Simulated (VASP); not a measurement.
**VASP 6.6.1 run: RbCl**

INCAR

```
SIGMA = 0.02
LREAL = .FALSE.
IBRION = -1
EDIFF = 1E-7
NELM = 120
ISMEAR = -1
LCHARG = .FALSE.
GGA = PE
NBANDS = 48
LWAVE = .FALSE.
ENCUT = 520
LASPH = .TRUE.
NSW = 0
PREC = Accurate
ISIF = 2
```

KPOINTS

```
KPOINTS created by Atomic Simulation Environment
0
Gamma
2 2 2
0 0 0
```

POSCAR

```
Rb Cl
 1.0000000000000000
    -0.0661162564000000    3.3058128186000002    3.3058128186000002
     3.3058128186000002   -0.0661162564000000    3.3058128186000002
     3.2396965621999998    3.2396965621999998    0.0000000000000000
 Rb  Cl
   1   1
Cartesian
  0.0000000000000000  0.0000000000000000  0.0000000000000000
  3.2396965621999989  3.2396965621999989  3.3058128185999998
```

The recommended PBE PAW datasets give the neutral cell 16 valence electrons.

Command

```
mpirun -np 1 vasp_std
```

OSZICAR

```
N       E                     dE             d eps       ncg     rms          rms(c)
DAV:   1     0.703815079452E+02    0.70382E+02   -0.56664E+03   480   0.297E+02
DAV:   2    -0.379541290571E+01   -0.74177E+02   -0.69347E+02   592   0.860E+01
DAV:   3    -0.696883301415E+01   -0.31734E+01   -0.31315E+01   616   0.142E+01
DAV:   4    -0.701121358463E+01   -0.42381E-01   -0.42345E-01   616   0.140E+00
DAV:   5    -0.701204127948E+01   -0.82769E-03   -0.82767E-03   568   0.184E-01    0.315E+00
DAV:   6    -0.663545504389E+01    0.37659E+00   -0.79497E-02   624   0.109E+00    0.235E+00
DAV:   7    -0.661036109006E+01    0.25094E-01   -0.36596E-02   624   0.623E-01    0.152E+00
DAV:   8    -0.662538315762E+01   -0.15022E-01   -0.11846E-02   568   0.291E-01    0.351E-01
DAV:   9    -0.662527282336E+01    0.11033E-03   -0.39949E-04   616   0.488E-02    0.175E-01
DAV:  10    -0.662609585909E+01   -0.82304E-03   -0.37165E-04   560   0.567E-02    0.224E-02
DAV:  11    -0.662610149893E+01   -0.56398E-05   -0.18716E-05   608   0.115E-02    0.105E-02
DAV:  12    -0.662610935168E+01   -0.78528E-05   -0.79034E-06   560   0.827E-03    0.143E-02
DAV:  13    -0.662611049263E+01   -0.11410E-05   -0.97773E-07   584   0.314E-03    0.282E-03
DAV:  14    -0.662611049379E+01   -0.11623E-08   -0.14579E-07   552   0.110E-03
   1 F= -.66261105E+01 E0= -.66261105E+01  d E =-.177262E-11
```

From OUTCAR

```
k-points           NKPTS =      5   k-points in BZ     NKDIM =      5   number of bands    NBANDS=     48

   NELECT =      16.0000    total number of electrons

   dimension x,y,z NGX =    36 NGY =   36 NGZ =   36
   dimension x,y,z NGXF=    72 NGYF=   72 NGZF=   72

  energy-cutoff  :      520.00
  volume of cell :       72.23
      direct lattice vectors                 reciprocal lattice vectors
    -0.066116256  3.305812819  3.305812819    -0.148283071  0.148283071  0.151248733
     3.305812819 -0.066116256  3.305812819     0.148283071 -0.148283071  0.151248733
     3.239696562  3.239696562  0.000000000     0.154335442  0.154335442 -0.151248733

 k-points in reciprocal lattice and weights: KPOINTS created by Atomic Simulation Env
   0.00000000  0.00000000  0.00000000       0.125
   0.50000000  0.00000000  0.00000000       0.250
   0.50000000  0.50000000  0.00000000       0.125
   0.00000000  0.00000000  0.50000000       0.250
   0.50000000 -0.00000000  0.50000000       0.250

 E-fermi :  -1.3462

 k-point     1 :       0.0000    0.0000    0.0000
  band No.  band energies     occupation
      1     -25.8981      2.00000
      2     -13.8584      2.00000
      3      -9.9468      2.00000
      4      -9.9456      2.00000
      5      -9.9434      2.00000
      6      -1.9042      2.00000
      7      -1.8817      2.00000
      8      -1.8528      2.00000
      9       3.0427      0.00000
     10       5.9064      0.00000
     11       6.0646      0.00000
     12       6.2294      0.00000
     13       7.0407      0.00000
     14       7.0485      0.00000
     15      10.1673      0.00000
     16      14.8991      0.00000
     17      14.9466      0.00000
     18      15.0107      0.00000
     19      15.8924      0.00000
     20      16.1197      0.00000
     21      16.3517      0.00000
     22      17.2713      0.00000
     23      17.6129      0.00000
     24      17.9398      0.00000
     25      17.9560      0.00000
     26      17.9774      0.00000
     27      20.4891      0.00000
     28      22.5701      0.00000
     29      22.5972      0.00000
     30      22.9198      0.00000
     31      23.3357      0.00000
     32      23.7969      0.00000
     33      23.9432      0.00000
     34      24.0713      0.00000
     35      24.3305      0.00000
     36      25.8338      0.00000
     37      31.4514      0.00000
     38      31.7076      0.00000
     39      31.9906      0.00000
     40      32.6944      0.00000
     41      32.9350      0.00000
     42      32.9681      0.00000
     43      33.0099      0.00000
     44      33.3674      0.00000
     45      33.5143      0.00000
     46      34.1474      0.00000
     47      34.2738      0.00000
     48      34.3814      0.00000

 ...

  Total        0.3752273      0.3752273      0.3693089      0.1107759      0.0000000      0.0000000
  in kB        8.3236534      8.3236534      8.1923667      2.4573375      0.0000000      0.0000000
  external PRESSURE =       8.2798912 kB  Pullay stress =       0.0000000 kB

 POSITION                                       TOTAL-FORCE (eV/Angst)
 -----------------------------------------------------------------------------------
      0.00000      0.00000      0.00000         0.000000     -0.000000      0.000000
      3.23970      3.23970      3.30581        -0.000000      0.000000     -0.000000
 -----------------------------------------------------------------------------------
    total drift:                                0.000000      0.000000      0.000000

  FREE ENERGIE OF THE ION-ELECTRON SYSTEM (eV)
  ---------------------------------------------------
  free  energy   TOTEN  =        -6.6261104938 eV

  energy  without entropy=       -6.6261104938  energy(sigma->0) =       -6.62611049
```

It converged. Results: gap between bands v and c on the k mesh 4.90 eV; least direct gap on the k mesh 4.90 eV; pressure 0.8 GPa. Band v is the last that the valence electrons fill when counted band by band, and c is the next.

These settings aren't sound, so the numbers aren't properties of the crystal.

On sound settings PBE gives a gap of 4.92 eV on its mesh and a pressure of 0.6 GPa for the intended cell.

The run took about 18 s on one core of a shared host (Intel Xeon Platinum 8488C) and held 0.2 GiB at most.
